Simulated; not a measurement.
The calculation used DFT PBE, scalar-relativistic, plane waves, PAW. Settings: cutoff 420 eV, Γ-centred meshes spaced at most about 0.3 Å⁻¹, and about 0.25 Å⁻¹ or finer for metals (2π included), Gaussian smearing. No spin polarisation.

All energies are static (0 K, no zero-point motion).

Question: Order these relaxed structures of BaB₃ by energy, lowest first, with the energy over the lowest of them.
1.

```
CELL_PARAMETERS angstrom
4.08323 0.00000 0.00000
0.00000 4.08323 0.00000
0.00000 0.00000 4.08323
ATOMIC_POSITIONS crystal
Ba 0.00000 0.00000 0.00000
B 0.00000 0.50000 0.50000
B 0.50000 0.00000 0.50000
B 0.50000 0.50000 0.00000
```

2.

```
CELL_PARAMETERS angstrom
0.00000 3.13912 3.13912
3.13912 0.00000 3.13912
3.13912 3.13912 0.00000
ATOMIC_POSITIONS crystal
Ba 0.00000 0.00000 0.00000
B 0.50000 0.50000 0.50000
B 0.25000 0.25000 0.25000
B 0.75000 0.75000 0.75000
```

Answer: 2 (0 meV/atom), 1 (275 meV/atom). Forms: cell 2 BiF3 (D0_3) type, Fm-3m; cell 1 Cu3Au (L1_2) type, Pm-3m. Counting B atoms around Ba (those within 1.25 times the shortest such distance or 1.15 times the sum of covalent radii; a plus sign parts nearer from farther groups): cell 2 has Ba 8+6; cell 1 has Ba 12. Both come from invented guesses. Even the lowest of the cells shown lies +2.02 eV/atom against the elements.

Cells relaxed within their symmetry can be saddle points. Some candidate types were left out of the draw beforehand, so a known form may be missing.
